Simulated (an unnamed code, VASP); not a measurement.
**Two plane-wave programs on I**

```
CELL_PARAMETERS angstrom
2.54543 0.00000 0.00000
0.00000 2.54543 0.00000
0.00000 0.00000 6.22323
ATOMIC_POSITIONS crystal
I 0.50000 0.50000 0.00000
```

Alike in both runs: task relaxation of cell and atoms; functional PBE; k mesh 6 × 6 × 4; occupations gaussian, width 0.1 eV; no spin polarisation.

|  | VASP | unnamed code |
| --- | --- | --- |
| version | VASP 6.6.1 | unnamed code |
| potentials or method | VASP PAW PBE potentials, release 64 (I) | scalar-relativistic, plane waves, PAW |
| plane-wave cutoff (eV) | 600 | 420 |
| valence electrons in the cell | 7 | 17 |

The unnamed code gave:

* gap on the k mesh at the Fermi level, each at its own relaxed structure (eV): none
* relaxed volume (Å³/atom): 53.80
* relaxed cell length with the largest relative difference (Å): 5.131
* energy change over the relaxation (meV/atom): -3368

Which values does VASP return?

gap on the k mesh at the Fermi level, each at its own relaxed structure (eV): none; relaxed volume (Å³/atom): 65.19; relaxed cell length with the largest relative difference (Å): 6.207; energy change over the relaxation (meV/atom): -3358.

A gap of «none» marks a metal or a gap that the smearing closes. One of these differences is far larger than is usual between the two programs; its cause wasn't traced. The two sets of potentials don't hold the same shells in valence.

Caveats: the k mesh is coarse (spacing up to 0.41 Å⁻¹), so the values aren't converged; the volume moved by over 15 % (VASP); an odd number of electrons without spin polarisation forces a metal; a magnetic or distorted state may lie lower. Spin-orbit coupling is left out, which matters for the levels of I.

Time and hardware:

- unnamed code: 17 s of wall time on 1 thread of an Arm Neoverse V1, started by `dft run input.yaml --threads 1 --pin off --max-ram 2048MiB --backend cpu --events-out ev --progress --plain --runs-dir out`.

Each time is that of a single run on a shared host, so it is rough. The unnamed code's time covers its whole relaxation, of 13 steps. The unnamed code was a development build.
